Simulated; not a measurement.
input.yaml

```yaml
crystal:
  lattice:
    - [-1.5753782396, 1.5753782396, 1.5753782396]
    - [1.5753782396, -1.5753782396, 1.5753782396]
    - [1.5753782396, 1.5753782396, -1.5753782396]
  atoms:
    - { symbol: W, position: [0.0, 0.0, 0.0] }
hamiltonian:
  xc: revpbe
  pseudopotentials:
    kind: paw
    paw:
      W: "pseudopotentials/W.paw"
basis:
  ecutwfc: 420
  fft_grid_basis: typed
kpoints:
  mp_grid: { grid: [23, 23, 23], shift: [0, 0, 0] }
magnetization:
  spin_polarized: false
scf:
  occupations: { method: fermi_dirac, width: 0.1 }
output:
  stress: true
```

and its output:

```
Engine: dft, x86_64-unknown-linux-gnu
Pseudopotentials: kind: paw
Pseudopotential: W, paw, valence charge 14, recommended cutoff 420 eV (normal) 
Functional definition: revPBE
  parameter kappa = 1.245
  parameter beta = 0.06672455060314922
  exchange = pbe_x(kappa = kappa, mu = beta*pi^2/3)
  correlation = pbe_c(beta = beta)
Crystal: 1 atoms, lattice volume = 15.639 Å³
Basis set: ecut = 420 eV, 321 PW (Γ)
Bands: 11, of which v1, the nominal top of the filled ones, is band 7 counted from 1 (6 counted from 0)
Symmetry: 48 space group operations
Space group: Im-3m (ITA 229), of the structure as read, at distance tolerance 2.5e-5 Å
k-points: 364 of 12167
Non-local potential: W, projectors of the file, l = 0: 3, l = 1: 2, l = 2: 2, l = 3: 1
PAW form: soft (Blöchl's): semilocal exchange-correlation on the pseudo side does not see the compensation charge
PAW frozen core: W, regenerated for the run's functional, and the local potential with it (the file was generated under x = pbe(κ = 0.804, μ = 0.2195149727645171), c = pbe(β = 0.06672455060314922))
PAW one-centre angular grid: W, 590 points (default); XC on 64 Gauss nodes
Initial density: superposition of atomic densities (neutral atoms: chi_scale 0, normalization atom), corrected by the library's trained network
Initial wavefunctions: pseudopotential atomic-orbital guess
Functional: x = revpbe(κ = 1.245, μ = 0.2195149727645171), c = pbe(β = 0.06672455060314922)
SCF iter   1: F=—  HF=-10393.870215 eV  |F-HF|=—  |Δ(HF+E_count)|=         —  Δρ=2.09e-3  dr2=2.31e-4  ethr=1.77e-3  ⟨swp⟩=5.0  Hψ=21052  notcnv=0
SCF iter   2: F=—  HF=-10393.869949 eV  |F-HF|=—  |Δ(HF+E_count)|=   2.67e-4  Δρ=1.02e-3  dr2=4.96e-5  ethr=1.65e-6  ⟨swp⟩=2.5  Hψ=8958  notcnv=0
SCF iter   3: F=—  HF=-10393.869970 eV  |F-HF|=—  |Δ(HF+E_count)|=   2.16e-5  Δρ=1.33e-4  dr2=2.13e-6  ethr=3.55e-7  ⟨swp⟩=2.0  Hψ=6019  notcnv=0
SCF iter   4: F=—  HF=-10393.869971 eV  |F-HF|=—  |Δ(HF+E_count)|=   2.98e-7  Δρ=1.40e-4  dr2=2.42e-6  ethr=1.52e-8  ⟨swp⟩=2.0  Hψ=6631  notcnv=0
iter 5 did not close the SCF: its close was put off for the readings that it lacked (scf_convergence_deferred on its scf_iter line)
SCF iter   5: F=-10393.869969 eV  HF=-10393.869969 eV  |F-HF|=6.77e-9  |Δ(HF+E_count)|=   1.14e-6  Δρ=8.73e-6  dr2=8.87e-9  ethr=1.52e-8  ⟨swp⟩=2.0  Hψ=5989  notcnv=0
SCF iter   6: F=-10393.869969 eV  HF=-10393.869969 eV  |F-HF|=0.00e0  |Δ(HF+E_count)|=   2.05e-9  Δρ=3.45e-7  dr2=7.38e-12  ethr=6.33e-11  ⟨swp⟩=2.0  Hψ=13792  notcnv=0
SCF 1 converged in 6 iterations: F = -10393.869969 eV  dr2 = 7.38e-12
SCF converged after 6 iterations
Free energy (F): -10393.869969 eV
Harris-Foulkes:  -10393.869969 eV  (|F-HF|=0.00e0)
Internal energy: -10393.856088 eV  (E = F + TS)
E sigma→0 (E₀):  -10393.863029 eV
Entropy (-TS):   -0.013881 eV (-13.881 meV/atom)
Fermi energy:    23.029749 eV
--- Per-component energies (eV) ---
  E_band       = -75.908704
  E_kinetic    = 451.182627
  E_local      = -588.627157  (includes V_loc(G=0)·N_el)
  E_nonlocal   = -0.167232
  E_hartree    = 212.719186
  E_xc         = -267.626360
  E_vxc        = -239.303215  (∫ρ·V_xc dr)
  E_paw        = -8571.379583  (= ΣΔE_a)
  E_vpaw       = -124.431985  (= ΣTr[D̂ρ^β])
  E_aug_tail   = -0.000055  (compensation charges beyond the density's cutoff)
  E_ewald      = -1629.945011
  E_core_change = -0.012503  (= ΣΔE_core)
  E_smearing   = -0.013881  (= −TS)
  E_closure    = 0.000000  (closes the sum)
  Σ components = -10393.869969   (vs F -10393.869969, Δ=0.00e0)
--- Stress (GPa, compression-positive) ---
       12.851329      -0.000000      -0.000000
       -0.000000      12.851329      -0.000000
       -0.000000      -0.000000      12.851329
  P = ⅓ Tr σ = 12.8513 GPa (128.513 kbar)
```

Cost: the revPBE equation of state behind this took 5.7 s of wall time on one thread (processor not recorded). The program was a development build.
